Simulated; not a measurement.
## Al2BP3 (ordering on zincblende): the band gap by level of theory

All numbers come from an electronic-structure code. Note: simulated data, non-magnetic, for a generated structure that need not be the stable one.

The cell is an ordered 6-atom cell of Al2BP3 on the zincblende lattice (Imm2); cell and atoms were relaxed with r2SCAN. The symmetry is Imm2 (No. 44, orthorhombic); conventional cell a = 3.608 Å, b = 10.971 Å, c = 5.258 Å, 17.34 Å³ an atom. B has 4 P at 1.99–2.11 Å; P has 2 B at 2.11 Å and 2 Al at 2.37 Å; Al has 4 P at 2.33–2.37 Å; P has 1 B at 1.99 Å and 3 Al at 2.33–2.37 Å.

Relaxed lattice by functional, symmetry kept:
```json
{"functional": "PBE", "k mesh": "8×8×8", "a (Å)": "3.618", "b (Å)": "11.013", "c (Å)": "5.281", "volume (Å³/atom)": "17.53"}
{"functional": "r2SCAN", "k mesh": "8×8×8", "a (Å)": "3.608", "b (Å)": "10.971", "c (Å)": "5.258", "volume (Å³/atom)": "17.34"}
```

On this one geometry the levels give:

| level | k mesh | gap (eV) | kind | edges | least direct gap (eV) | rough cost |
| --- | --- | --- | --- | --- | --- | --- |
| PBE | 8×8×8 | 0.92 | indirect | Γ → X | 1.18 | 30 core-seconds |
| r2SCAN | 8×8×8 | 1.20 | indirect | Γ → X | 1.49 | 70 core-seconds |
| HSE06 | 6×6×6 | 1.59 | indirect | Γ → T | 1.91 | 14 core-minutes |
| PBE0 | 6×6×6 | 2.26 | indirect | Γ → T | 2.60 | 14 core-minutes |

PBE: smearing of 0.02 eV; the others have fixed occupations.
Wave cutoffs: 420 eV, 500 eV (r2SCAN).
Costs come from shared machines and give only the order; PBE's includes the band path. The runs had 4 threads of Arm Neoverse V1, on a shared host.

HSE06 gives an indirect gap of 1.59 eV, from Γ to T; the least direct gap is 1.91 eV at X. The lowest empty level at X lies only 21 meV higher, so the place of the conduction bottom isn't settled. With r2SCAN, at Γ the top three valence levels group as 1+1+1 from the top, spread over 515 meV.

r2SCAN covers 42 % of the step from PBE to HSE06, while HSE06 needs about 11 times r2SCAN's rough cost (on a coarser mesh). All these functionals give a gap of the same kind, indirect.

The splittings at Γ are without spin-orbit coupling, which regroups them where it is of like size.
